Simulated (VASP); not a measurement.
# VASP 6.6.1 run: BaF$_{2}$

INCAR

```
PREC = Accurate
NSW = 0
EDIFF = 1E-7
NBANDS = 19
SIGMA = 0.02
LASPH = .TRUE.
IBRION = -1
LREAL = Auto
NELM = 120
ISIF = 2
LWAVE = .FALSE.
ISMEAR = -1
ENCUT = 520
GGA = PE
LCHARG = .FALSE.
ISPIN = 2
MAGMOM = 2 2 2
```

KPOINTS

```
KPOINTS created by Atomic Simulation Environment
0
Gamma
12 12 12
0 0 0
```

POSCAR

```
Ba F
 1.0000000000000000
     0.0000000000000000    3.1126495906999998    3.0829897901000001
     3.1126495906999998    0.0000000000000000    3.0829897901000001
     3.1126495906999998    3.1126495906999998    0.0000000000000000
 Ba  F
   1   2
Cartesian
  0.0000000000000000  0.0000000000000000  0.0000000000000000
  1.5563247953499999  1.5563247953499999  1.5414948950500000
  4.6689743860499995  4.6689743860499995  4.6244846851499997
```

The recommended PBE PAW datasets give the neutral cell 24 valence electrons.

Command

```
mpirun -np 1 vasp_std
```

OSZICAR

```
N       E                     dE             d eps       ncg     rms          rms(c)
DAV:   1     0.149546583724E+03    0.14955E+03   -0.12912E+04 12396   0.118E+03
DAV:   2    -0.768021014227E+01   -0.15723E+03   -0.15196E+03 15326   0.261E+02
DAV:   3    -0.150232442769E+02   -0.73430E+01   -0.73146E+01 15702   0.571E+01
DAV:   4    -0.151292402313E+02   -0.10600E+00   -0.10587E+00 15156   0.649E+00
DAV:   5    -0.151319053091E+02   -0.26651E-02   -0.26649E-02 14604   0.780E-01    0.224E+01
DAV:   6    -0.167954110177E+02   -0.16635E+01   -0.91281E+00 13134   0.205E+01    0.715E+00
DAV:   7    -0.170784842000E+02   -0.28307E+00   -0.68224E-01 12778   0.549E+00    0.276E+00
DAV:   8    -0.170846998047E+02   -0.62156E-02   -0.39758E-02 12721   0.167E+00    0.169E+00
DAV:   9    -0.171013299810E+02   -0.16630E-01   -0.16262E-02 13335   0.128E+00    0.505E-01
DAV:  10    -0.171087435802E+02   -0.74136E-02   -0.43919E-03 12730   0.501E-01    0.135E-01
DAV:  11    -0.171114581172E+02   -0.27145E-02   -0.16779E-03 13074   0.262E-01    0.546E-02
DAV:  12    -0.171117429655E+02   -0.28485E-03   -0.31707E-04 13877   0.119E-01    0.184E-02
DAV:  13    -0.171117537397E+02   -0.10774E-04   -0.21170E-05 13588   0.388E-02    0.884E-03
DAV:  14    -0.171117654684E+02   -0.11729E-04   -0.15183E-05 13076   0.270E-02    0.500E-03
DAV:  15    -0.171117629131E+02    0.25553E-05   -0.65190E-06 12859   0.165E-02    0.106E-03
DAV:  16    -0.171117629085E+02    0.45209E-08   -0.26728E-07 13221   0.354E-03
   1 F= -.17111763E+02 E0= -.17111763E+02  d E =-.359083E-10  mag=    -0.0000
```

It converged. Results: pressure 2.2 GPa; magnetic moment of the cell 0.00 μB.

On sound settings PBE gives a gap of 6.74 eV on its mesh and a pressure of 2.2 GPa for the intended cell.

The run took about 8.3 min on one core of a shared host (Intel Xeon Platinum 8488C) and held 0.38 GiB at most.
